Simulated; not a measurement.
# Thickness series of a CoSi2/ZnS/NiSi2 junction, part 3 of 5

Wanted: T(E), the conductance and its decay constant for CoSi2/ZnS/NiSi2. The lower electrode is CoSi2 fluorite(111) turned by 180 degrees (type B), the upper one NiSi2 fluorite(111) turned by 180 degrees (type B); the barrier is ZnS wurtzite(0001) (whole bilayers). In the first transport cell, after relaxation, the nearest pair of electrode and barrier is Si–S at 2.33 Å, along the normal, at the lower face and Si–Zn at 2.47 Å, along the normal, at the upper one. All share a net of side 3.82 Å, which strains the lower electrode by +0.8 %, the upper one by -0.5 % and the barrier by -0.8 %, against typed lattice constants near PBE's. The first steps treat the bulk electrodes alone.

PBE DFT, plane waves, PAW files (the session's first sound run).

So far. Step 4 (Relaxation): The largest force component on a free atom ends at 0.017 eV/Å. The work functions of the outer faces are 5.41 and 4.91 eV.

**5. The open system: T(E)**

This step: PBE DFT, plane waves, PAW files; ballistic transmission by layer matching between semi-infinite leads.

System of this step: CoSi2/ZnS/NiSi2. The cell holds 55 atoms: 9 Co, 34 Si, 2 S, 2 Zn and 8 Ni. Its edges and angles: a = 3.820 Å, b = 3.820 Å, c = 73.546 Å, α = 90.0°, β = 90.0°, γ = 120.0°. Regions: left electrode, 26 atoms (9 Co and 17 Si); barrier, 4 atoms (2 S and 2 Zn); right electrode, 25 atoms (17 Si and 8 Ni). Vacuum lies along c.

The relaxed core is set between ideal electrode layers (this cell holds 4 atomic planes between the electrodes; where that differs from the relaxed slab, whole periods were copied in or cut out without a new relaxation), which the solver continues as semi-infinite leads. A wide energy window on a coarse mesh (12×12) shows where the Fermi level lies against the barrier's bands; the projected density of states shows how far the metals' states reach in.

input.yaml reads:

```yaml
crystal:
  lattice:
    - [3.82, 0.0, 0.0]
    - [-1.91, 3.3082170425, 0.0]
    - [0.0, 0.0, 73.5460003149]
  atoms:
    - { symbol: Co, position: [0.33333333, 0.66666667, 0.0951785273] }
    - { symbol: Si, position: [0.0, 0.0, 0.1054534684] }
    - { symbol: Si, position: [0.33333333, 0.66666667, 0.12671695] }
    - { symbol: Co, position: [0.0, 0.0, 0.1369918911] }
    - { symbol: Si, position: [0.66666667, 0.33333333, 0.1472668322] }
    - { symbol: Si, position: [0.0, 0.0, 0.1685303137] }
    - { symbol: Co, position: [0.66666667, 0.33333333, 0.1788052548] }
    - { symbol: Si, position: [0.33333333, 0.66666667, 0.189080196] }
    - { symbol: Si, position: [0.66666667, 0.33333333, 0.2103436775] }
    - { symbol: Co, position: [0.33333333, 0.66666667, 0.2206186186] }
    - { symbol: Si, position: [0.0, 0.0, 0.2308935597] }
    - { symbol: Si, position: [0.33333333, 0.66666667, 0.2521570412] }
    - { symbol: Co, position: [0.0, 0.0, 0.2624319824] }
    - { symbol: Si, position: [0.66666667, 0.33333333, 0.2727069235] }
    - { symbol: Si, position: [0.0, 0.0, 0.293970405] }
    - { symbol: Co, position: [0.66666667, 0.33333333, 0.3042453461] }
    - { symbol: Si, position: [0.33333333, 0.66666667, 0.3145202872] }
    - { symbol: Si, position: [0.66666667, 0.33333333, 0.3357837688] }
    - { symbol: Co, position: [0.33333333, 0.66666667, 0.3460587099] }
    - { symbol: Si, position: [0.0, 0.0, 0.356333651] }
    - { symbol: Si, position: [0.33333333, 0.66666667, 0.3775971325] }
    - { symbol: Co, position: [0.0, 0.0, 0.3878720736] }
    - { symbol: Si, position: [0.66666667, 0.33333333, 0.3981470147] }
    - { symbol: Si, position: [0.0, 0.0, 0.4194104963] }
    - { symbol: Co, position: [0.66666667, 0.33333333, 0.4296854374] }
    - { symbol: Si, position: [0.33333333, 0.66666667, 0.4410554493] }
    - { symbol: S, position: [0.33333333, 0.66666667, 0.4727492024] }
    - { symbol: Zn, position: [0.66666667, 0.33333333, 0.483924553] }
    - { symbol: S, position: [0.66666667, 0.33333333, 0.5156668804] }
    - { symbol: Zn, position: [0.33333333, 0.66666667, 0.5270877596] }
    - { symbol: Si, position: [0.33333333, 0.66666667, 0.5606540335] }
    - { symbol: Ni, position: [0.0, 0.0, 0.570519284] }
    - { symbol: Si, position: [0.66666667, 0.33333333, 0.5815345919] }
    - { symbol: Si, position: [0.0, 0.0, 0.6026686632] }
    - { symbol: Ni, position: [0.66666667, 0.33333333, 0.6136839711] }
    - { symbol: Si, position: [0.33333333, 0.66666667, 0.6246992789] }
    - { symbol: Si, position: [0.66666667, 0.33333333, 0.6458333503] }
    - { symbol: Ni, position: [0.33333333, 0.66666667, 0.6568486581] }
    - { symbol: Si, position: [0.0, 0.0, 0.667863966] }
    - { symbol: Si, position: [0.33333333, 0.66666667, 0.6889980373] }
    - { symbol: Ni, position: [0.0, 0.0, 0.7000133452] }
    - { symbol: Si, position: [0.66666667, 0.33333333, 0.7110286531] }
    - { symbol: Si, position: [0.0, 0.0, 0.7321627244] }
    - { symbol: Ni, position: [0.66666667, 0.33333333, 0.7431780323] }
    - { symbol: Si, position: [0.33333333, 0.66666667, 0.7541933401] }
    - { symbol: Si, position: [0.66666667, 0.33333333, 0.7753274115] }
    - { symbol: Ni, position: [0.33333333, 0.66666667, 0.7863427193] }
    - { symbol: Si, position: [0.0, 0.0, 0.7973580272] }
    - { symbol: Si, position: [0.33333333, 0.66666667, 0.8184920985] }
    - { symbol: Ni, position: [0.0, 0.0, 0.8295074064] }
    - { symbol: Si, position: [0.66666667, 0.33333333, 0.8405227143] }
    - { symbol: Si, position: [0.0, 0.0, 0.8616567856] }
    - { symbol: Ni, position: [0.66666667, 0.33333333, 0.8726720935] }
    - { symbol: Si, position: [0.33333333, 0.66666667, 0.8836874014] }
    - { symbol: Si, position: [0.66666667, 0.33333333, 0.9048214727] }
kpoints:
  mp_grid: { grid: [8, 8, 1] }
scf:
  occupations: { method: fermi_dirac, width: 0.1 }
  max_iter: 150
hamiltonian:
  xc: pbe
output:
  transmission:
    kmesh: [12, 12]
    e_range: [-3, 3]
    de: 0.1
    leads: [[11, 14], [41, 44]]
  dos: { projected: true, e_range: [-6, 5], de: 0.05 }
  write_potential: true
  write_density: true
  volumetric_format: npy
  elf: true
```

Run with:

```
$ dft run input.yaml --threads 8 --pin off --max-ram 24576MiB --backend cpu --events-out ev --progress --plain --runs-dir out
```

Numbers of over 12 decimals in the logs are rounded to 6 here.

What it wrote:

```text
[...]
Crystal: 55 atoms, lattice volume = 929.429 Å³
Basis set: ecut = 420 eV, 18125 PW (Γ)
Bands: 290, of which v1, the nominal top of the filled ones, is band 235 counted from 1 (234 counted from 0)
Symmetry: 6 space group operations
[...]
k-points: 10 of 64 (time reversal used)
[...]
SCF iter   1: F=—  HF=-122932.630891 eV  |F-HF|=—  |Δ(HF+E_count)|=         —  Δρ=1.70e-2  dr2=2.43e2  ethr=1.77e-3  ⟨swp⟩=8.9  Hψ=14836  notcnv=0  defer=117
[...]
SCF iter  12: F=-122932.093983 eV  HF=-122932.093983 eV  |F-HF|=6.90e-8  |Δ(HF+E_count)|=   1.54e-8  Δρ=1.61e-6  dr2=8.24e-8  ethr=2.13e-11  ⟨swp⟩=18.2  Hψ=14491  notcnv=0
SCF 1 converged in 12 iterations: F = -122932.093983 eV  dr2 = 8.24e-8
[...]
transmission: 143 of 1387 steps passed
transmission: 279 of 1387 steps passed
[...]
transmission: 1387 of 1387 steps passed
WARN: The output density's exchange-correlation potential varies sharply where the density is thin. Do not read a vacuum level from v_tot or v_xc, or from such a field of the output density. On a cell that repeats whose density bears no net charge and no dipole along the vacuum's axis use v_es (v_loc + v_h of the components); under efield.dipole_correction with no amplitude use v_es + v_field, which holds any externa [...]
SCF converged after 12 iterations
Free energy (F): -122932.093983 eV
[...]
Internal energy: -122931.415912 eV  (E = F + TS)
E sigma→0 (E₀):  -122931.754947 eV
Entropy (-TS):   -0.678071 eV (-12.329 meV/atom)
Fermi energy:    8.961355 eV
[...]
--- Band table (eV; the first three rows and the last of 10) ---
  k-point 0: bands = [... 231 lower, 10.2105, 10.2464, 10.4477, 10.4477, 10.4573, 10.5908, 10.6342, 10.6342, ... 51 higher]
  k-point 1: bands = [... 231 lower, 9.8021, 9.8914, 9.9024, 9.9518, 10.0492, 10.1482, 10.1765, 10.2892, ... 51 higher]
  k-point 2: bands = [... 231 lower, 9.0118, 9.0685, 9.0821, 9.1373, 9.3190, 9.4917, 9.5151, 9.5374, ... 51 higher]
  k-point 9: bands = [... 231 lower, 8.2573, 8.2750, 8.3397, 8.3881, 8.4455, 8.4685, 8.5019, 8.5314, ... 51 higher]
--- Transmission ---
  basis      : 109 plane waves across, 73 finite elements along
  points     : 19, standing for a mesh of 12 x 12
  energies   : 61 from -3.000000 to 3.000000 eV about the Fermi level, 0.100000 eV apart; the leads are filled to 0.000000 eV, and channels, transmission and decay are at 0.000000 eV
  crystal 0  : Si2Co1, at the sites [11, 14], period 3.0752 Å, over 25.63 Å; its Hamiltonian steps by up to 5.5 meV
    offset         : up to 0.0000 Å between an atom of the period and one for which it stands
    channels       : 1.270833e0 a spin
    conductance    : none, the energies end too early or step too widely for 300 K: set another output.transmission.e_range or a lower de, or, where they end at an eighth of basis.ecutwfc, a higher one
    slowest decay  : 0.1303 /Å at (0.4167, 0.0833)
  crystal 1  : Si2Ni1, at the sites [41, 44], period 3.1746 Å, over 25.40 Å; its Hamiltonian steps by up to 7.7 meV
[...]
channels       : 1.076389e0 a spin
[...]
slowest decay  : 0.0710 /Å at (0.2500, 0.1667)
  junction   : crystal 0 to crystal 1, 20.84 to 53.07 Å
    transmission   : 6.316505e-2 a spin
[...]
```

Run time: 4.2 min. Hardware: 8 threads of Arm Neoverse V1, shared host; peak memory 9.9 GiB; 30 min of CPU time.

Numbers from this step:

| Quantity | Value |
| --- | --- |
| free energy | -122932.0940 eV |
| Fermi energy | 8.961 eV |
| level to which the leads are filled | 0 eV from the Fermi level |
| transmission at the Fermi level (a spin, zone mean) | 0.06317 |
| channels of the lower lead | 1.271 |
| channels of the upper lead | 1.076 |
| potential step in the lower lead | 5.5 meV |
| potential step in the upper lead | 7.7 meV |

One spin. Transmission, zone mean against energy, zero at the Fermi level:

```
energy (eV)  transmission, zone mean
      -3.00                    0.405
      -2.80                    0.199
      -2.60                    0.128
      -2.50                    0.186
      -2.40                    0.106
      -2.30                    0.138
      -2.20                   0.0831
      -2.00                    0.202
      -1.80                    0.144
      -1.60                   0.0861
      -1.50                    0.178
      -1.30                   0.0368
      -1.10                   0.0610
      -0.90                   0.0608
      -0.70                   0.0348
      -0.50                   0.0313
      -0.30                   0.0206
      -0.10                   0.0487
       0.00                   0.0632
       0.10                   0.0802
       0.30                   0.0457
       0.50                   0.0340
       0.70                   0.0307
       0.90                   0.0147
       1.10                   0.0287
       1.30                   0.0241
       1.60                   0.0328
       1.80                  0.00682
       2.00                    0.121
       2.20                    0.364
       2.40                    0.376
       2.60                    0.373
       2.80                    0.329
       3.00                    0.166
```

One spin. Open channels, zone mean against energy, zero at the Fermi level:

```
energy (eV)  lower lead  upper lead
      -3.00        1.52        1.15
      -2.80        1.40        1.63
      -2.70        1.27        1.42
      -2.50        1.15        1.67
      -2.40        1.23        1.67
      -2.20        1.48        1.80
      -2.00        1.45        1.80
      -1.90        1.66        1.76
      -1.70        1.88        1.76
      -1.50        1.57        1.57
      -1.40        1.07        1.49
      -1.20        1.67        1.27
      -1.10        1.67        1.15
      -0.90        1.63        1.02
      -0.70        1.80       0.938
      -0.60        1.92       0.812
      -0.40        1.83       0.639
      -0.20        1.52       0.868
      -0.10        1.35       0.993
       0.00        1.27        1.08
       0.10        1.23        1.12
       0.20        1.15        1.28
       0.40        1.02        1.41
       0.60       0.896        1.53
       0.70       0.861        1.76
       0.90       0.681        1.92
       1.10       0.597        2.05
       1.20       0.597        1.76
       1.40       0.431        1.47
       1.50       0.556        1.36
       1.70       0.924       0.938
       1.90        1.13       0.903
       2.00        1.26        1.54
       2.20        1.63        2.75
       2.40        1.97        2.92
       2.50        1.79        2.76
       2.70         1.5        3.21
       2.80        1.15        3.17
       3.00       0.708        2.67
```

Transmission over k1 and k2. At 0.0000 eV from the Fermi level.

Ten even steps from '0' (0.000) to '9' (0.288):
```
038008300000
081070180000
000000000000
007039307000
080096690080
031036063013
008009669008
000070393070
000000000000
000008107018
000000380083
000000000000
```
Columns: k1 (b1) from -0.5 to 0.417; rows upwards: k2 (b2) from -0.5 to 0.417.

Open channels of the lower lead over k1 and k2. At 0.0000 eV from the Fermi level.

Ten even steps from '0' (0.00) to '9' (3.00):
```
033333300000
336636633000
336666663300
333699963330
036699996630
036699999663
003669999663
303336999633
300336666663
300033663663
000000333333
003330003330
```
Columns: k1 (b1) from -0.5 to 0.417; rows upwards: k2 (b2) from -0.5 to 0.417.

Open channels of the upper lead over k1 and k2. At 0.0000 eV from the Fermi level.

Values, 12 rows by 12 columns:
```
1.00 1.00 1.00 0.00 0.00 1.00 1.00 1.00 1.00 0.00 0.00 1.00
1.00 1.00 1.00 2.00 1.00 2.00 1.00 1.00 1.00 0.00 0.00 0.00
0.00 0.00 2.00 3.00 1.00 1.00 3.00 2.00 0.00 0.00 0.00 0.00
1.00 0.00 1.00 1.00 3.00 1.00 3.00 1.00 1.00 0.00 1.00 1.00
1.00 1.00 2.00 1.00 1.00 2.00 2.00 1.00 1.00 2.00 1.00 1.00
1.00 1.00 1.00 3.00 3.00 2.00 2.00 2.00 3.00 3.00 1.00 1.00
1.00 1.00 1.00 2.00 1.00 1.00 2.00 2.00 1.00 1.00 2.00 1.00
1.00 1.00 1.00 0.00 1.00 1.00 3.00 1.00 3.00 1.00 1.00 0.00
0.00 0.00 0.00 0.00 0.00 2.00 3.00 1.00 1.00 3.00 2.00 0.00
1.00 0.00 0.00 0.00 1.00 1.00 1.00 2.00 1.00 2.00 1.00 1.00
1.00 1.00 0.00 0.00 1.00 1.00 1.00 1.00 0.00 0.00 1.00 1.00
1.00 1.00 1.00 0.00 1.00 1.00 1.00 1.00 1.00 0.00 1.00 1.00
```
Columns: k1 (b1) from -0.5 to 0.417; rows upwards: k2 (b2) from -0.5 to 0.417.

Projected DOS an atom over height of the atomic layer and energy from the Fermi level. Layers: Co Si Si Co Si Si Co Si Si Co Si Si Co Si Si Co Si Si Co Si Si Co Si Si Co Si S Zn S Zn Si Ni Si Si Ni Si Si Ni Si Si Ni Si Si Ni Si Si Ni Si Si Ni Si Si Ni Si Si; projections on atoms miss part of the total, and the computed bands can run out at the top of the range; a column is the mean of 4 neighbouring layers, the last of those left over.

Ten even steps from '_' (0.07 states/eV) to '@' (2.83 states/eV), each cell a mean:
```
____________________________
__....____..____..________..
__......::::..__............
..______________....__......
....______....__............
::............__............
....__..________________....
________________....__......
________________..........__
..________________________..
--............______________
**::::--::..::______________
##::::++::::==..________..::
++====%%====--::..........::
::::::--::....==....::....::
::....::......**::::==::::--
::....::....::==++++@@++++**
::----------::..::::==::::--
................::::::::::::
__..............----==----::
______________....::::::....
____________..__..........__
```
Columns: height of the atomic layer (Å) from 8.54 to 65.2 (not evenly spaced); rows upwards: energy from the Fermi level (eV) from -6 to 5.

Valence density in the ca plane at fractional y = 0.333, with atoms of Si and Co and Zn and S and Ni within 0.2 Å of it. It is the smooth field of the valence electrons, not physical close to the nuclei.

Values in e/Å³, 6 rows by 16 columns, each cell a mean:
```
 0  0  0  0  1  0  0  0  1  0  1  1  0  0  0  0
 0  0  0  1 17  2  0  0 13  1  1  1  0  0  0  0
 0  0  0  1 10  1  0  0  7  1  1  1  0  0  0  0
 0  0  0  0  0  0  0  0  0  0  0  0  0  0  0  0
 0  0  0  0  0  0  0  0  0  0  0  0  0  0  0  0
 0  0  0  0  0  0  0  0  0  0  0  0  0  0  0  0
```
Columns run along c (16.0 Å, from fractional 0.37 to 0.59 of the cell), rows up along a (3.8 Å). Atoms in or near the plane, at fractional coordinates: Si at (0.40, 0.67), Co at (0.43, 0.67), Zn at (0.48, 0.67), S at (0.52, 0.67), Si at (0.58, 0.67).

ELF in the ca plane at fractional y = 0.333, with atoms of Si and Co and Zn and S and Ni within 0.2 Å of it. It is the smooth field of the valence electrons, not physical close to the nuclei.

Ten even steps from '0' (0.00) to '9' (0.95), each cell a mean:
```
00000000000000001123443223456665543222345567
00000000000000001122221001366545642343246545
00000000000000000111100000243224742797247422
00000000000000000111100000243234742797247432
00000000000000001112211001356435642353246534
00000000000000001123332223457765543222345567
00000000000000001223554445544544445555544445
00000000000000011234566666643333335666533333
00000000000000011234566666643333335666533333
00000000000000001224555455544444445555544444
```
Columns run along c (16.0 Å, from fractional 0.00 to 0.22 of the cell), rows up along a (3.8 Å). Atoms in or near the plane, at fractional coordinates: Si at (0.15, 0.67), Co at (0.18, 0.67), Si at (0.21, 0.67).

Electrostatic potential energy in the ca plane at fractional y = 0.333, with atoms of Si and Co and Zn and S and Ni within 0.2 Å of it. With pseudopotentials it is smooth inside the atoms' cores, unlike the true potential.

Ten even steps from '0' (-45 eV) to '9' (13 eV), each cell a mean:
```
99999999999999999999999999998778998878999877
99999999999999999999999999986335887424788523
99999999999999999999999999972002784000586100
99999999999999999999999999972001684000486100
99999999999999999999999999985224886313787412
99999999999999999999999999998778998778898877
99999999999999999999999999889999999998999999
99999999999999999998888988888999988888889999
99999999999999999998888888888999988888889999
99999999999999999999889999888999998899899999
```
Columns run along c (16.0 Å, from fractional 0.00 to 0.22 of the cell; values clipped at the 3rd and 97th percentile), rows up along a (3.8 Å). Atoms in or near the plane, at fractional coordinates: Si at (0.15, 0.67), Co at (0.18, 0.67), Si at (0.21, 0.67).

At the Fermi level the transmission is 0.063, as a zone mean for one spin on this coarse mesh. At the Fermi level the layers of this cell's barrier hold from 0.032 to 0.16 states an eV and atom. In the worse lead the potential repeats within 7.7 meV, which the program lets pass.

(Part 3 of 5 ends here.)

[Logs are printed without paths, hosts, clocks, repeated set-up lines and the standing remarks that a program may print on its own settings, such as how far it seeks lower states.]

[Hosts, paths, dates, database ids (printed as entryN), source tags and the programs' standing remarks are cut or masked in the printed files.]
